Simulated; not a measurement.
Calculated with an electronic-structure code: MnS, settings compared

Launch command:

```bash
dft run input.yaml --threads 1 --pin off --max-ram 2560MiB --backend cpu --events-out ev --progress --plain --runs-dir out
```

The input file (plane waves):

```yaml
crystal:
  lattice:
    - [5.29038442, 2.64519221, 2.64519221]
    - [2.64519221, 5.29038442, 2.64519221]
    - [2.64519221, 2.64519221, 5.29038442]
  atoms:
    - { symbol: Mn, position: [0.0, 0.0, 0.0], spin: 4.4 }
    - { symbol: Mn, position: [0.5, 0.5, 0.5], spin: -4.4 }
    - { symbol: S, position: [0.25, 0.25, 0.25] }
    - { symbol: S, position: [0.75, 0.75, 0.75] }
kpoints:
  mp_grid: { grid: [6, 6, 6], shift: [0, 0, 0] }
magnetization:
  spin_polarized: true
scf:
  occupations: { method: fermi_dirac, width: 0.0195 }
hamiltonian:
  pseudopotentials: { kind: paw }
  xc: r2scan
basis:
  ecutwfc: 500
output:
  forces: true
  stress: true
  eigenvalues: true
  write_density: true
  write_potential: true
  elf: true
  volumetric_format: npy
```

Origin of the cell: a known structure type with other elements, at an estimated volume, so it need not be a known compound.

Output of this run (shortened):

```
SCF iter   1: F=—  HF=-9623.360363 eV  Δρ=5.49e-2  dr2=3.87e0  dr2_τ=1.24e-2  dr2_m=8.95e-1  M=0.000 μB ∫|m|=9.180 μB  defer=1
SCF iter   2: F=—  HF=-9623.471779 eV  Δρ=3.03e-2  dr2=1.05e0  dr2_τ=2.04e-2  dr2_m=3.36e-1  M=0.000 μB ∫|m|=9.237 μB  defer=130  κ⁻¹=1.0e0(r=1)
SCF iter   3: F=—  HF=-9623.800605 eV  Δρ=9.19e-3  dr2=1.01e-1  dr2_τ=2.69e-3  dr2_m=2.65e-2  M=0.000 μB ∫|m|=9.271 μB  defer=130  κ⁻¹=1.5e-2(r=2)
SCF iter   4: F=—  HF=-9623.840211 eV  Δρ=4.24e-3  dr2=3.23e-2  dr2_τ=5.50e-4  dr2_m=2.41e-3  M=0.000 μB ∫|m|=9.306 μB  defer=120
SCF iter   5: F=—  HF=-9623.842040 eV  Δρ=3.20e-3  dr2=1.98e-2  dr2_τ=3.25e-4  dr2_m=1.46e-3  M=0.000 μB ∫|m|=9.310 μB  defer=120  κ⁻¹=1.0e0(r=1)
[… 4 lines left out …]
SCF iter  10: F=—  HF=-9623.848935 eV  Δρ=4.98e-5  dr2=3.35e-6  dr2_τ=3.06e-8  dr2_m=8.13e-7  M=0.000 μB ∫|m|=9.321 μB  defer=120  κ⁻¹=1.5e-5(r=6)
SCF iter  11: F=—  HF=-9623.848935 eV  Δρ=1.31e-5  dr2=4.42e-7  dr2_τ=4.71e-9  dr2_m=1.23e-8  M=0.000 μB ∫|m|=9.321 μB  defer=120  κ⁻¹=6.5e-7(r=7)
SCF iter  12: F=—  HF=-9623.848935 eV  Δρ=4.50e-6  dr2=2.51e-8  dr2_τ=3.41e-10  dr2_m=2.53e-9  M=0.000 μB ∫|m|=9.321 μB  defer=120  κ⁻¹=1.7e-7(r=8)
SCF iter  13: F=—  HF=-9623.848935 eV  Δρ=4.58e-6  dr2=4.83e-8  dr2_τ=3.93e-10  dr2_m=1.68e-9  M=0.000 μB ∫|m|=9.321 μB  κ⁻¹=4.1e-8(r=8)
SCF iter  14: F=-9623.848935 eV  HF=-9623.848935 eV  Δρ=4.65e-7  dr2=2.95e-10  dr2_τ=9.78e-12  dr2_m=2.38e-11  M=0.000 μB ∫|m|=9.321 μB
SCF 1 converged in 14 iterations: F = -9623.848935 eV  dr2 = 2.95e-10
this state was not tested for a lower state beside it, because the mixer in use, unlike msr1, does not test its closes by its own steps (another_mixer; see scf.mixing.algorithm and scf.lower_state_search)
SCF converged after 14 iterations
Magnetization: 0.0000 μB (21.0000 up, 21.0000 down)
Absolute magnetization: 9.3230 μB (∫|ρ↑−ρ↓|, with the PAW one-centre terms)
Spin contamination: 4.8696 ħ² per cell (⟨S²⟩ above its minimum at these occupations)
Per-site moments (μB) at R_I (Å): [(4.387634, 1.091142), (-4.387634, 1.091142), (-7.093e-18, 1.091142), (2.468e-18, 1.091142)]
Free energy (F): -9623.848935 eV
Harris-Foulkes:  -9623.848935 eV  (|F-HF|=1.46e-11)
Internal energy: -9623.848935 eV  (E = F + TS)
E sigma→0 (E₀):  -9623.848935 eV
Fermi energy:    9.769803 eV
--- Per-component energies (eV) ---
  E_band       = -663.136334
  E_kinetic    = 809.554746
  E_local      = -5009.901346  (includes V_loc(G=0)·N_el)
  E_nonlocal   = 568.641342
  E_hartree    = 2054.084306
  E_xc         = -396.413573
  E_vxc        = -501.452499  (∫ρ·V_xc dr)
  E_paw        = -3858.030268  (= ΣΔE_a)
  E_vpaw       = -668.119088  (= ΣTr[D̂ρ^β])
  E_aug_tail   = -0.000007  (compensation charges beyond the density's cutoff)
  E_vtau       = 29.970575  (kinetic-family band-sum trace: ∫τ·v_τ [+ j·A + Jᵃ·Aᵃ] dr)
  E_ewald      = -3790.998515
  E_core_change = -0.785620  (= ΣΔE_core)
  E_smearing   = -0.000000  (= −TS)
[… 2 lines left out …]
--- Forces (eV/Å), atoms counted from 1 ---
  atom   1  Mn     0.000000     0.000000     0.000000
  atom   2  Mn     0.000000     0.000000    -0.000000
  atom   3  S      0.000000     0.000000     0.000000
  atom   4  S     -0.000000    -0.000000    -0.000000
  max |Σ_I F_I| component: 0.0 eV/Å
--- Stress (GPa, compression-positive) ---
       -5.119868      -0.149704      -0.149704
       -0.149704      -5.119868      -0.149704
       -0.149704      -0.149704      -5.119868
  P = ⅓ Tr σ = -5.1199 GPa (-51.199 kbar)
```

The same input was run again with these changes:

1. `scf.eigensolver.kind` default → davidson; `basis.precision` default → f64; `basis.ecutrho_ratio` default → 4; `scf.n_extra_bands` default → 2
2. `basis.ecutwfc` 500 → "300 eV"; `scf.mixing.preconditioner` default → resta
3. `scf.algorithm` default → density_mixing
4. `magnetization` { spin_polarized: true } → { spin_polarized: true, spin_orbit: true }; `hamiltonian.pseudopotentials` { kind: paw } → { kind: nc }; `scf.max_iter` default → 100; typed moments: Mn1 4.4, Mn2 -4.4

| run | end | SCF iterations | P (GPa) | max force component (eV/Å) | moment (μB) | ΔE(σ→0) (meV/atom) |
| --- | --- | --- | --- | --- | --- | --- |
| base | converged | 14 | -5.12 | 0.000 | 0.00 | 0 |
| 1 | converged | 22 | -5.12 | 0.000 | 0.00 | 0.00 |
| 2 | converged | 13 | -5.10 | 0.000 | 0.00 | 61.21 |
| 3 | converged | 14 | -5.12 | 0.000 | 0.00 | 0.00 |
| 4 | input refused | 0 | – | – | – | – |

Energies are compared only where functional, datasets, charge and starting cell are the same.

Not properties of the system: run 2 (too coarse or loose: `basis.ecutwfc` = "300 eV").

Caveats of the base run: one start, so the magnetic state may not be the lowest.

Run 2: the cutoff lies below the datasets' advice.

The base run took 22 s on 1 thread of Arm Neoverse V2 (shared host), peak memory 0.63 GiB, from the program's own first density.
